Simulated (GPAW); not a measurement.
# BAs (Pm-3m) in GPAW: notebook

One crystal, BAs, is run at these levels: PBE, PBEsol, RPBE; tasks: relaxation of cell and atoms.

All numbers are computed with GPAW 26.7.0; they aren't measurements. Logs are shortened: lines on timing, memory, paths and dates and some standing lists are left out, and cuts for length are marked. The log counts tension as positive stress, the text compression.

## (1) Starting point

The structure is cubic, space group Pm-3m (No. 221). Conventional cell: a = 2.934 Å, b = 2.934 Å, c = 2.934 Å, α = 90.00°, β = 90.00°, γ = 90.00°. Around B (site symmetry m-3m) lie 8 As at 2.54 Å. Around As (site symmetry m-3m) lie 8 B at 2.54 Å.

The cell was built by a generator and needn't be a form met in nature.

## (2) Relaxation of cell and atoms, PBE

run.py

```python
from ase.filters import FrechetCellFilter
from ase.io import read, write
from ase.optimize import BFGS
from gpaw import GPAW, PW

atoms = read('POSCAR')

calc = GPAW(mode=PW(800),
            xc='PBE',
            kpts={'size': (9, 9, 9), 'gamma': True},
            occupations={'name': 'fermi-dirac', 'width': 0.05},
            nbands=11,
            convergence={'density': 1e-05, 'forces': 0.0001},
            maxiter=150,
            txt='gpaw.txt')
atoms.calc = calc
opt = BFGS(FrechetCellFilter(atoms), trajectory='relax.traj', logfile='-')
done = opt.run(fmax=0.02, steps=60)
calc.write('gs.gpw')
write('result.traj', atoms)
print('Converged:', done)
print('Cell:', atoms.cell.cellpar().round(4))
print('Volume:', round(atoms.get_volume(), 4))
print(atoms.get_scaled_positions().round(5))
```

POSCAR

```
BAs
1.0
    2.9343700000      0.0000000000      0.0000000000
    0.0000000000      2.9343700000      0.0000000000
    0.0000000000      0.0000000000      2.9343700000
B As
1 1
Direct
    0.5000000000      0.5000000000      0.5000000000
    0.0000000000      0.0000000000      0.0000000000
```

Potentials or basis: GPAW PAW data sets (gpaw-data 1.2.1), pw.

Started as:

```
OMP_NUM_THREADS=1 python run.py
```

gpaw.txt:

```text
__  _  _
 | _ |_)|_||  |
 |__||  | ||/\| - 26.7.0

Input parameters:
  mode=PW(ecut=800.0),
  convergence={'density': 1e-05, 'forces': 0.0001},
  kpts=MonkhorstPack(size=(9, 9, 9), gamma=True),
  maxiter=150,
  nbands=11,
  occupations=Occupations(name='fermi-dirac', width=0.05),
  xc=XC(name='PBE')

Diagonalizing LCAO Hamiltonian
Converting LCAO to pw mode
   .------.
  /|      |
 * |      |
 | | B    |
 | .------.
 |/      /
 As-----*

Atoms  # Å, Bohr magnetons
|   | symbol |        x |        y |        z |    initial magnetic moments |
|---|--------|----------|----------|----------|-----------------------------|
| 0 |      B | 1.467185 | 1.467185 | 1.467185 | ( 0.0000,  0.0000,  0.0000) |
| 1 |     As | 0.000000 | 0.000000 | 0.000000 | ( 0.0000,  0.0000,  0.0000) |

Unit cell  # Å
| periodic |        x |        y |        z |  lengths |    angles |
|----------|----------|----------|----------|----------|-----------|
|      yes | 2.934370 | 0.000000 | 0.000000 | 2.934370 | 90.000000 |
|      yes | 0.000000 | 2.934370 | 0.000000 | 2.934370 | 90.000000 |
|      yes | 0.000000 | 0.000000 | 2.934370 | 2.934370 | 90.000000 |

Number of symmetries: 48
Symmetry operations  # r_c * U_cc + t_c -> r_c
|    | kind |            matrix            |
|----|------|------------------------------|
|  0 |  E   |  1, 0, 0,  0, 1, 0,  0, 0, 1 |
|  1 |  σ   |  1, 0, 0,  0, 1, 0,  0, 0,-1 |
|  2 |  σ   |  1, 0, 0,  0, 0, 1,  0, 1, 0 |
|  3 |  C4  |  1, 0, 0,  0, 0, 1,  0,-1, 0 |
|  4 |  C4  |  1, 0, 0,  0, 0,-1,  0, 1, 0 |
|  5 |  σ   |  1, 0, 0,  0, 0,-1,  0,-1, 0 |
|  6 |  σ   |  1, 0, 0,  0,-1, 0,  0, 0, 1 |
|  7 |  C2  |  1, 0, 0,  0,-1, 0,  0, 0,-1 |
|  8 |  σ   |  0, 1, 0,  1, 0, 0,  0, 0, 1 |
|  9 |  C2  |  0, 1, 0,  1, 0, 0,  0, 0,-1 |
| 10 |  C3  |  0, 1, 0,  0, 0, 1,  1, 0, 0 |
| 11 |  S6  |  0, 1, 0,  0, 0, 1, -1, 0, 0 |
| 12 |  S6  |  0, 1, 0,  0, 0,-1,  1, 0, 0 |
| 13 |  C3  |  0, 1, 0,  0, 0,-1, -1, 0, 0 |
| 14 |  C4  |  0, 1, 0, -1, 0, 0,  0, 0, 1 |
| 15 |  S4  |  0, 1, 0, -1, 0, 0,  0, 0,-1 |
| 16 |  C3  |  0, 0, 1,  1, 0, 0,  0, 1, 0 |
| 17 |  S6  |  0, 0, 1,  1, 0, 0,  0,-1, 0 |
| 18 |  σ   |  0, 0, 1,  0, 1, 0,  1, 0, 0 |
| 19 |  C4  |  0, 0, 1,  0, 1, 0, -1, 0, 0 |
| 20 |  C2  |  0, 0, 1,  0,-1, 0,  1, 0, 0 |
| 21 |  S4  |  0, 0, 1,  0,-1, 0, -1, 0, 0 |
[... 159 lines left out ...]
SCF iterations
|iter     | |      energy | eigst |  dens |force |
|---------|-|-------------|-------|-------|------|
|iter:   1| |   -8.475910 | -0.29 |       |      |
|iter:   2| |   -8.445040 | -2.52 | -1.08 |      |
|iter:   3| |   -8.335933 | -2.68 | -1.13 |      |
|iter:   4| |   -8.335453 | -4.51 | -1.91 |      |
|iter:   5| |   -8.335343c| -4.80 | -2.24 |      |
|iter:   6| |   -8.335345c| -6.49 | -3.31 |      |
|iter:   7| |   -8.335345c| -7.29 | -3.76 |      |
|iter:   8| |   -8.335345c| -8.55c| -4.86 |      |
|iter:   9| |   -8.335345c| -9.36c| -5.40c|      |
|iter:  10| |   -8.335345c|-10.25c| -6.50c|-24.34c|

Converged in 10 steps
Energy contributions relative to reference atoms: (reference = -62172.463167)

Energy contributions:
  Kinetic:           9.501099
  Coulomb:          -7.416893
  Zero:             -0.000804
  External:          0.000000
  Xc:              -10.413729
  Entropy:          -0.010039
  Spinorbit:         0.000000
  ----------------------------
  Free energy:      -8.340365
  Extrapolated:     -8.335345

dipole moment: (-9.768057, -9.768057, -9.768057)  # |e|*Ang

Fermi level: 9.074
Eigenvalues  # (at kpt = [0.000, 0.000, 0.000])
| band index |      eig [eV] | occ [0-2] |
|------------|---------------|-----------|
|          0 |        -6.561 |     2.000 |
|          1 |         8.355 |     2.000 |
|          2 |         8.355 |     2.000 |
|          3 |         8.355 |     2.000 |
|          4 |         8.950 |     1.843 |
|          5 |        14.870 |     0.000 |
|          6 |        14.870 |     0.000 |
|          7 |        18.506 |     0.000 |
[... 4 lines left out ...]
No gap
No difference between direct/indirect transitions

Stress tensor  # eV/Ang^3
|         x |         y |         z |
|-----------|-----------|-----------|
| -0.001957 |  0.000000 |  0.000000 |
|  0.000000 | -0.001957 |  0.000000 |
|  0.000000 |  0.000000 | -0.001957 |

Forces  # eV/Ang
|        x |       y |       z |
|----------|---------|---------|
|  0.00000 | 0.00000 | 0.00000 |  # B    0
| -0.00000 | 0.00000 | 0.00000 |  # As   1

Interpolating wave functions to new cell

           B

       As

Atoms  # Å, Bohr magnetons
|   | symbol |         x |        y |        z |    initial magnetic moments |
|---|--------|-----------|----------|----------|-----------------------------|
| 0 |      B |  1.467444 | 1.467444 | 1.467444 | ( 0.0000,  0.0000,  0.0000) |
| 1 |     As | -0.000000 | 0.000000 | 0.000000 | ( 0.0000,  0.0000,  0.0000) |

Unit cell  # Å
| periodic |         x |         y |        z |  lengths |    angles |
|----------|-----------|-----------|----------|----------|-----------|
|      yes |  2.934888 | -0.000000 | 0.000000 | 2.934888 | 90.000000 |
|      yes | -0.000000 |  2.934888 | 0.000000 | 2.934888 | 90.000000 |
|      yes |  0.000000 |  0.000000 | 2.934888 | 2.934888 | 90.000000 |

Number of symmetries: 48
Symmetry operations  # r_c * U_cc + t_c -> r_c
|    | kind |            matrix            |
|----|------|------------------------------|
|  0 |  E   |  1, 0, 0,  0, 1, 0,  0, 0, 1 |
|  1 |  σ   |  1, 0, 0,  0, 1, 0,  0, 0,-1 |
|  2 |  σ   |  1, 0, 0,  0, 0, 1,  0, 1, 0 |
|  3 |  C4  |  1, 0, 0,  0, 0, 1,  0,-1, 0 |
|  4 |  C4  |  1, 0, 0,  0, 0,-1,  0, 1, 0 |
|  5 |  σ   |  1, 0, 0,  0, 0,-1,  0,-1, 0 |
|  6 |  σ   |  1, 0, 0,  0,-1, 0,  0, 0, 1 |
|  7 |  C2  |  1, 0, 0,  0,-1, 0,  0, 0,-1 |
|  8 |  σ   |  0, 1, 0,  1, 0, 0,  0, 0, 1 |
|  9 |  C2  |  0, 1, 0,  1, 0, 0,  0, 0,-1 |
| 10 |  C3  |  0, 1, 0,  0, 0, 1,  1, 0, 0 |
| 11 |  S6  |  0, 1, 0,  0, 0, 1, -1, 0, 0 |
| 12 |  S6  |  0, 1, 0,  0, 0,-1,  1, 0, 0 |
| 13 |  C3  |  0, 1, 0,  0, 0,-1, -1, 0, 0 |
| 14 |  C4  |  0, 1, 0, -1, 0, 0,  0, 0, 1 |
| 15 |  S4  |  0, 1, 0, -1, 0, 0,  0, 0,-1 |
| 16 |  C3  |  0, 0, 1,  1, 0, 0,  0, 1, 0 |
| 17 |  S6  |  0, 0, 1,  1, 0, 0,  0,-1, 0 |
| 18 |  σ   |  0, 0, 1,  0, 1, 0,  1, 0, 0 |
| 19 |  C4  |  0, 0, 1,  0, 1, 0, -1, 0, 0 |
| 20 |  C2  |  0, 0, 1,  0,-1, 0,  1, 0, 0 |
| 21 |  S4  |  0, 0, 1,  0,-1, 0, -1, 0, 0 |
[... 151 lines left out ...]
convergence criteria:
- Maximum integral of absolute [dens]ity change: 1e-05 electrons / valence electron
- Maximum change in the atomic [forces] across last 2 cycles: 0.0001 eV/Ang OR
Maximum error relative to the maximum force is below inf
- Maximum [total energy] change in last 3 cyles: 0.0005 eV / valence electron
- Maximum integral of absolute [eigenst]ate change: 4e-08 eV^2 / valence electron
maximum number of iterations: 150

SCF iterations
|iter     | |      energy | eigst |  dens |force |
|---------|-|-------------|-------|-------|------|
|iter:   1| |   -8.335381 | -5.07 |       |      |
|iter:   2| |   -8.335381 | -7.94c| -3.48 |      |
|iter:   3| |   -8.335381c| -7.22 | -3.51 |      |
|iter:   4| |   -8.335381c| -8.23c| -4.20 |      |
|iter:   5| |   -8.335381c| -8.53c| -4.84 |      |
|iter:   6| |   -8.335381c| -8.88c| -5.22c|      |
|iter:   7| |   -8.335381c| -9.67c| -6.31c|-24.42c|

Converged in 7 steps
Energy contributions relative to reference atoms: (reference = -62172.463167)

Energy contributions:
  Kinetic:           9.463529
  Coulomb:          -7.389480
  Zero:             -0.000757
  External:          0.000000
  Xc:              -10.403649
  Entropy:          -0.010049
  Spinorbit:         0.000000
  ----------------------------
  Free energy:      -8.340406
  Extrapolated:     -8.335381

dipole moment: (-9.769834, -9.769834, -9.769834)  # |e|*Ang

Fermi level: 9.066
Eigenvalues  # (at kpt = [0.000, 0.000, 0.000])
| band index |      eig [eV] | occ [0-2] |
|------------|---------------|-----------|
|          0 |        -6.563 |     2.000 |
|          1 |         8.348 |     2.000 |
|          2 |         8.348 |     2.000 |
|          3 |         8.348 |     2.000 |
|          4 |         8.939 |     1.856 |
|          5 |        14.863 |     0.000 |
|          6 |        14.863 |     0.000 |
|          7 |        18.494 |     0.000 |
[... 4 lines left out ...]
No gap
No difference between direct/indirect transitions

Stress tensor  # eV/Ang^3
|         x |         y |         z |
|-----------|-----------|-----------|
| -0.001617 |  0.000000 |  0.000000 |
|  0.000000 | -0.001617 |  0.000000 |
|  0.000000 |  0.000000 | -0.001617 |

Forces  # eV/Ang
|        x |        y |        z |
|----------|----------|----------|
|  0.00000 |  0.00000 |  0.00000 |  # B    0
| -0.00000 | -0.00000 | -0.00000 |  # As   1

Interpolating wave functions to new cell

           B

       As

Atoms  # Å, Bohr magnetons
|   | symbol |         x |         y |        z |    initial magnetic moments |
|---|--------|-----------|-----------|----------|-----------------------------|
| 0 |      B |  1.468683 |  1.468683 | 1.468683 | ( 0.0000,  0.0000,  0.0000) |
| 1 |     As | -0.000000 | -0.000000 | 0.000000 | ( 0.0000,  0.0000,  0.0000) |

Unit cell  # Å
| periodic |         x |         y |        z |  lengths |    angles |
|----------|-----------|-----------|----------|----------|-----------|
|      yes |  2.937366 | -0.000000 | 0.000000 | 2.937366 | 90.000000 |
|      yes | -0.000000 |  2.937366 | 0.000000 | 2.937366 | 90.000000 |
|      yes |  0.000000 | -0.000000 | 2.937366 | 2.937366 | 90.000000 |

Number of symmetries: 48
Symmetry operations  # r_c * U_cc + t_c -> r_c
|    | kind |            matrix            |
|----|------|------------------------------|
|  0 |  E   |  1, 0, 0,  0, 1, 0,  0, 0, 1 |
|  1 |  σ   |  1, 0, 0,  0, 1, 0,  0, 0,-1 |
|  2 |  σ   |  1, 0, 0,  0, 0, 1,  0, 1, 0 |
|  3 |  C4  |  1, 0, 0,  0, 0, 1,  0,-1, 0 |
|  4 |  C4  |  1, 0, 0,  0, 0,-1,  0, 1, 0 |
|  5 |  σ   |  1, 0, 0,  0, 0,-1,  0,-1, 0 |
|  6 |  σ   |  1, 0, 0,  0,-1, 0,  0, 0, 1 |
|  7 |  C2  |  1, 0, 0,  0,-1, 0,  0, 0,-1 |
|  8 |  σ   |  0, 1, 0,  1, 0, 0,  0, 0, 1 |
|  9 |  C2  |  0, 1, 0,  1, 0, 0,  0, 0,-1 |
| 10 |  C3  |  0, 1, 0,  0, 0, 1,  1, 0, 0 |
| 11 |  S6  |  0, 1, 0,  0, 0, 1, -1, 0, 0 |
| 12 |  S6  |  0, 1, 0,  0, 0,-1,  1, 0, 0 |
| 13 |  C3  |  0, 1, 0,  0, 0,-1, -1, 0, 0 |
| 14 |  C4  |  0, 1, 0, -1, 0, 0,  0, 0, 1 |
| 15 |  S4  |  0, 1, 0, -1, 0, 0,  0, 0,-1 |
| 16 |  C3  |  0, 0, 1,  1, 0, 0,  0, 1, 0 |
| 17 |  S6  |  0, 0, 1,  1, 0, 0,  0,-1, 0 |
| 18 |  σ   |  0, 0, 1,  0, 1, 0,  1, 0, 0 |
| 19 |  C4  |  0, 0, 1,  0, 1, 0, -1, 0, 0 |
| 20 |  C2  |  0, 0, 1,  0,-1, 0,  1, 0, 0 |
| 21 |  S4  |  0, 0, 1,  0,-1, 0, -1, 0, 0 |
[... 151 lines left out ...]
convergence criteria:
- Maximum integral of absolute [dens]ity change: 1e-05 electrons / valence electron
- Maximum change in the atomic [forces] across last 2 cycles: 0.0001 eV/Ang OR
Maximum error relative to the maximum force is below inf
- Maximum [total energy] change in last 3 cyles: 0.0005 eV / valence electron
- Maximum integral of absolute [eigenst]ate change: 4e-08 eV^2 / valence electron
maximum number of iterations: 150

SCF iterations
|iter     | |      energy | eigst |  dens |force |
|---------|-|-------------|-------|-------|------|
|iter:   1| |   -8.335550 | -3.67 |       |      |
|iter:   2| |   -8.335539 | -6.59 | -2.80 |      |
|iter:   3| |   -8.335478c| -5.86 | -2.83 |      |
|iter:   4| |   -8.335475c| -6.87 | -3.53 |      |
|iter:   5| |   -8.335476c| -8.16c| -4.19 |      |
|iter:   6| |   -8.335475c| -7.67c| -4.55 |      |
|iter:   7| |   -8.335475c| -8.44c| -5.62c|      |
|iter:   8| |   -8.335475c| -9.58c| -6.12c|-24.05c|

Converged in 8 steps
Energy contributions relative to reference atoms: (reference = -62172.463167)

Energy contributions:
  Kinetic:           9.285291
  Coulomb:          -7.259502
  Zero:             -0.000635
  External:          0.000000
  Xc:              -10.355583
  Entropy:          -0.010093
  Spinorbit:         0.000000
  ----------------------------
  Free energy:      -8.340522
  Extrapolated:     -8.335475

dipole moment: (-9.778335, -9.778335, -9.778335)  # |e|*Ang

Fermi level: 9.032
Eigenvalues  # (at kpt = [0.000, 0.000, 0.000])
| band index |      eig [eV] | occ [0-2] |
|------------|---------------|-----------|
|          0 |        -6.572 |     2.000 |
|          1 |         8.317 |     2.000 |
|          2 |         8.317 |     2.000 |
|          3 |         8.317 |     2.000 |
|          4 |         8.883 |     1.903 |
|          5 |        14.832 |     0.000 |
|          6 |        14.832 |     0.000 |
|          7 |        18.434 |     0.000 |
[... 4 lines left out ...]
No gap
No difference between direct/indirect transitions

Stress tensor  # eV/Ang^3
|         x |         y |         z |
|-----------|-----------|-----------|
| -0.000002 | -0.000000 |  0.000000 |
| -0.000000 | -0.000002 |  0.000000 |
|  0.000000 |  0.000000 | -0.000002 |

Forces  # eV/Ang
|       x |       y |        z |
|---------|---------|----------|
| 0.00000 | 0.00000 |  0.00000 |  # B    0
| 0.00000 | 0.00000 | -0.00000 |  # As   1

# Writing to gs.gpw (mode='')
```

It took 17 s on 1 thread of Arm Neoverse V1, shared host; peak memory 0.19 GiB.

What came out:

```yaml
Free_energy: -8.3405 eV
Relaxed_volume: 12.67 Å³/atom
Relaxed_cell: a = 2.937 Å, b = 2.937 Å, c = 2.937 Å, α = 90.00°, β = 90.00°, γ = 90.00°
Space_group_after_relaxing_to_0.05_Å: Pm-3m (No. 221)
Energy_gained_by_relaxing: 0.1 meV/atom
Ionic_steps: 3
Pressure_after_relaxing: 0.0 GPa
Band_gap_on_the_k_mesh: none (metal or under the smearing width)
```

Step by step:
```
step  energy change (eV)  largest force (eV/Å)  pressure (GPa)  volume (Å³)
   1              0.0000                0.0000            0.31        25.27
   2              0.0000                0.0000            0.26        25.28
   3             -0.0001                0.0000            0.00        25.34
```

Final structure:
```
B As
1.0
     2.93737    0.00000    0.00000
     0.00000    2.93737    0.00000
     0.00000    0.00000    2.93737
B As
1 1
Direct
  0.50000 0.50000 0.50000
  0.00000 0.00000 0.00000
```

Levels at points of the mesh, in eV from the Fermi level:
```
           k point  band 2  band 3  band 4  band 5  band 6  band 7
(0.00, 0.00, 0.00)   -0.71   -0.71   -0.71   -0.15    5.80    5.80
```

Caveat: the real-space grid changes only in steps as the cell moves.

## (3) Relaxation of cell and atoms, PBEsol

Changes to run.py since step 2:

```diff
@@ -1,10 +1,19 @@
+from ase import Atoms
 from ase.filters import FrechetCellFilter
-from ase.io import read, write
+from ase.io import write
 from ase.optimize import BFGS
-from gpaw import GPAW, PW
+from gpaw import GPAW, PW, setup_paths
 
-atoms = read('POSCAR')
+setup_paths.insert(0, '.')
+
+atoms = Atoms(['B', 'As'],
+              cell=[[2.93437, 0.0, 0.0],
+                    [0.0, 2.93437, 0.0],
+                    [0.0, 0.0, 2.93437]],
+              scaled_positions=[[0.5, 0.5, 0.5],
+                                [0.0, 0.0, 0.0]],
+              pbc=True)
 
 calc = GPAW(mode=PW(800),
-            xc='PBE',
+            xc='PBEsol',
             kpts={'size': (9, 9, 9), 'gamma': True},
```

Potentials or basis: PAW data sets generated in the run's folder for this functional, pw.

Started as:

```
gpaw-setup -f PBEsol As B
OMP_NUM_THREADS=1 python run.py
```

Wall time 21 s (1 thread of Arm Neoverse V1, shared host); peak memory 0.18 GiB.

It converged, with:

- Free energy: -9.3088 eV
- Relaxed volume: 12.18 Å³/atom
- Relaxed cell: a = 2.899 Å, b = 2.899 Å, c = 2.899 Å, α = 90.00°, β = 90.00°, γ = 90.00°
- Space group after relaxing (to 0.05 Å): Pm-3m (No. 221)
- Energy gained by relaxing: 4.9 meV/atom
- Ionic steps: 3
- Pressure after relaxing: 0.2 GPa
- Band gap on the k mesh: none (metal or under the smearing width)

The path:
| step | energy change (eV) | largest force (eV/Å) | pressure (GPa) | volume (Å³) |
| --- | --- | --- | --- | --- |
| 1 | 0.0000 | 0.0000 | -3.66 | 25.27 |
| 2 | -0.0032 | 0.0000 | -3.06 | 25.11 |
| 3 | -0.0098 | 0.0000 | 0.22 | 24.36 |

Final structure:
```
B As
1.0
     2.89882    0.00000    0.00000
     0.00000    2.89882    0.00000
     0.00000    0.00000    2.89882
B As
1 1
Direct
  0.50000 0.50000 0.50000
  0.00000 0.00000 0.00000
```

Levels at points of the mesh, in eV from the Fermi level:
```csv
k point,band 2,band 3,band 4,band 5,band 6,band 7
"(0.00, 0.00, 0.00)",-0.78,-0.78,-0.78,0.23,5.69,5.69
```

Caveat: the real-space grid changes only in steps as the cell moves.

## (4) Relaxation of cell and atoms, RPBE

Changes to run.py since step 3:

```diff
@@ -4,5 +4,3 @@
 from ase.optimize import BFGS
-from gpaw import GPAW, PW, setup_paths
-
-setup_paths.insert(0, '.')
+from gpaw import GPAW, PW
 
@@ -17,3 +15,3 @@
 calc = GPAW(mode=PW(800),
-            xc='PBEsol',
+            xc='RPBE',
             kpts={'size': (9, 9, 9), 'gamma': True},
```

Potentials or basis: the program's PAW data sets (release 1.2.1) made for this functional, pw.

Started as:

```
OMP_NUM_THREADS=1 python run.py
```

Wall time 19 s (1 thread of Arm Neoverse V1, shared host); peak memory 0.19 GiB.

Results (log left out):

```
Free energy                            : -7.5965 eV
Relaxed volume                         : 12.90 Å³/atom
Relaxed cell                           : a = 2.955 Å, b = 2.955 Å, c = 2.955 Å, α = 90.00°, β = 90.00°, γ = 90.00°
Space group after relaxing (to 0.05 Å) : Pm-3m (No. 221)
Energy gained by relaxing              : 1.8 meV/atom
Ionic steps                            : 3
Pressure after relaxing                : 0.0 GPa
Band gap on the k mesh                 : none (metal or under the smearing width)
```

Step by step:
```
step  energy change (eV)  largest force (eV/Å)  pressure (GPa)  volume (Å³)
   1              0.0000                0.0000            2.12        25.27
   2             -0.0011                0.0000            1.74        25.36
   3             -0.0037                0.0000            0.03        25.79
```

Final structure:
```cif
data_structure
_symmetry_space_group_name_H-M 'P 1'
_symmetry_Int_Tables_number 1
_cell_length_a 2.9545
_cell_length_b 2.9545
_cell_length_c 2.9545
_cell_angle_alpha 90.000
_cell_angle_beta 90.000
_cell_angle_gamma 90.000
_cell_volume 25.79
loop_
_atom_site_label
_atom_site_type_symbol
_atom_site_fract_x
_atom_site_fract_y
_atom_site_fract_z
_atom_site_occupancy
B1 B 0.50000 0.50000 0.50000 1
As1 As 0.00000 0.00000 0.00000 1
```

Levels at points of the mesh, in eV from the Fermi level:
```tsv
k point	band 1	band 2	band 3	band 4	band 5	band 6	band 7	band 8
(0.00, 0.00, 0.00)	-15.44	-0.69	-0.69	-0.69	-0.28	5.77	5.77	9.31
```

Caveat: the real-space grid changes only in steps as the cell moves.

## (5) The runs side by side

```tsv
level	potentials or basis	gap on the mesh (eV)	pressure (GPa)	relaxed volume (Å³/atom)
PBE	GPAW PAW data sets (gpaw-data 1.2.1), pw	none	0.0	12.67
PBEsol	PAW data sets generated in the run's folder for this functional, pw	none	0.2	12.18
RPBE	the program's PAW data sets (release 1.2.1) made for this functional, pw	none	0.0	12.90
```

Alike in all rows: task relaxation of cell and atoms; no spin polarisation; cell relaxed; k mesh 9 × 9 × 9; cutoff (eV) 800; smearing fermi-dirac 0.05 eV.

Caveats: the real-space grid changes only in steps as the cell moves.

Total energies depend on the potentials used, so only differences within one code and one set of settings carry meaning.
